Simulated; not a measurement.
Computed with DFT PBE, scalar-relativistic, plane waves, PAW. The screen uses 420 eV, coarse Γ-centred meshes (up to 0.6 Å⁻¹ on the start cell), Gaussian smearing of 0.2 eV, tolerances of 0.08 eV/Å and 0.8 GPa and 16 steps at most, with the symmetry of each start kept. No spin polarisation. Energies are free energies per atom, good to about 0.1 eV/atom between metallic cells, end volumes are rough, and groups of ends are read at 0.1 Å.

Two unrelaxed guesses for B6N:

Cell 1.

```cif
data_structure
_symmetry_space_group_name_H-M 'P-6m2'
_symmetry_Int_Tables_number 187
_cell_length_a 4.3909
_cell_length_b 4.3909
_cell_length_c 3.9495
_cell_angle_alpha 90.000
_cell_angle_beta 90.000
_cell_angle_gamma 120.000
_cell_volume 65.94
loop_
_atom_site_label
_atom_site_type_symbol
_atom_site_symmetry_multiplicity
_atom_site_Wyckoff_symbol
_atom_site_fract_x
_atom_site_fract_y
_atom_site_fract_z
_atom_site_occupancy
B1 B 3 k 0.20970 0.79030 0.50000 1
B2 B 1 e 0.66667 0.33333 0.00000 1
B3 B 1 f 0.66667 0.33333 0.50000 1
B4 B 1 c 0.33333 0.66667 0.00000 1
N1 N 1 b 0.00000 0.00000 0.50000 1
```

Cell 2.

```cif
data_structure
_symmetry_space_group_name_H-M 'R-3m:H'
_symmetry_Int_Tables_number 166
_cell_length_a 5.6500
_cell_length_b 5.6500
_cell_length_c 11.7000
_cell_angle_alpha 90.000
_cell_angle_beta 90.000
_cell_angle_gamma 120.000
_cell_volume 323.45
loop_
_atom_site_label
_atom_site_type_symbol
_atom_site_symmetry_multiplicity
_atom_site_Wyckoff_symbol
_atom_site_fract_x
_atom_site_fract_y
_atom_site_fract_z
_atom_site_occupancy
B1 B 18 h 0.22833 0.45667 0.78167 1
B2 B 18 h 0.17300 0.34600 0.02700 1
N1 N 6 c 0.33333 0.66667 0.10467 1
```

Question: Does the order of the two change on relaxation?

Answer: As given, cell 2 is lower by 1.21 eV/atom. Relaxed, cell 2 is lower by 1.08 eV/atom, so the order holds. Cell 1 goes from P-6m2 at 9.4 Å³/atom to P-6m2 at 7.7 Å³/atom and gains 0.52 eV/atom. Cell 2 goes from R-3m at 7.7 Å³/atom to R-3m at 7.4 Å³/atom and gains 0.38 eV/atom. The closest pair in cell 1 goes from B–N at 1.59 Å to B–N at 1.49 Å. The closest pair in cell 2 goes from N–N at 1.45 Å to B–N at 1.48 Å. At the end: counting B atoms around N (those within 1.25 times the shortest such distance or 1.15 times the sum of covalent radii), cell 1 and cell 2 both have N 3. Cell 1 holds B–B chains (shortest 1.50 Å); cell 2 holds B–B bonds in all directions (shortest 1.68 Å).

Of two of the runs behind this (PBE cell relaxation; inputs of 7 to 14 atoms), the shorter needed 56 s of wall time and the longer 88 s, on one thread of Intel Xeon at 2.5 GHz (Skylake/Cascade Lake). Launch command: `dft run input.yaml --threads 1 --pin off --max-ram 2560MiB --backend cpu --events-out ev --progress --plain --runs-dir out`. The hosts were shared, so the times are rough. The program was a development build.
